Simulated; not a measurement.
# Fe started on a Ga site in zincblende GaP, 64 atoms, charge −1

All numbers come from an electronic-structure code (PAW, plane waves, no spin–orbit coupling) at the single k point (¼, ¼, ¼) without its symmetry partners. The atoms were relaxed with PBEsol in a fixed cell; other functionals are single points on those atoms unless said otherwise. The valence top and gap of the host come from its small cell on a dense mesh, with the band extrema sought between the mesh points, lined up by the mean potential, PBEsol gap 1.45 eV, HSE06 gap 2.24 eV. The charge correction uses an assumed dielectric constant of 11.1.

Cell: a = 10.877 Å, b = 10.877 Å, c = 10.877 Å, α = 90.00°, β = 90.00°, γ = 90.00°.

Nearest atoms after relaxation, from the placed atom (for vacancies from the middle of the vacant sites): P at 2.14 Å, P at 2.14 Å, P at 2.14 Å, P at 2.19 Å.

Chemical potentials μ are those of reference phases of the elements at zero temperature by the same functional (the usual solids, diamond for C, grey Sn, and the molecules H2, N2, O2, F2, Cl2, Br2 and S8).

```
functional  E(defect) − E(host) − Σ nμ + q·E_VBM (eV)  monopole (eV)  alignment (eV)  formation energy at E_F = VBM (eV)  moment (μB)              wall time, shared host
    PBEsol                                       2.35           0.17           -0.07                                2.45  0 (no spin)  4.7 s on NVIDIA GB200 (relaxation)
```

(1) Estimate the formation energy and moment that HSE06 gives on these atoms.

(2) How does the monopole term follow by hand for this cubic cell?

HSE06 one-electron levels near the gap (the ten most localised at most), from the host's valence top, not corrected for the charge's images:

```tsv
level (eV)	spin	filling	atoms sharing it	element of the atom with most weight
0.31	both	2.00	5.4	Fe
2.05	both	0.00	4.9	Fe
2.05	both	0.00	4.9	Fe
```

All elements are taken at their own reference at once; growth conditions shift these energies, within the limits that competing phases set.

The runs had no spin; a d shell or close levels can favour a state with a moment.

One k point and a cell of this size can leave errors of several tenths of an eV in such numbers.

Results:

(1) 3.91 eV at E_F = VBM (3.81 eV before the monopole term 0.17 eV and the alignment -0.07 eV), moment 0 (no spin).

(2) q²·α·e²/(4πε₀)/(2εL) with the Madelung constant α = 2.837 and e²/4πε₀ = 14.40 eV·Å: 1 × 2.837 × 14.40 / (2 × 11.1 × 10.877) = 0.17 eV.
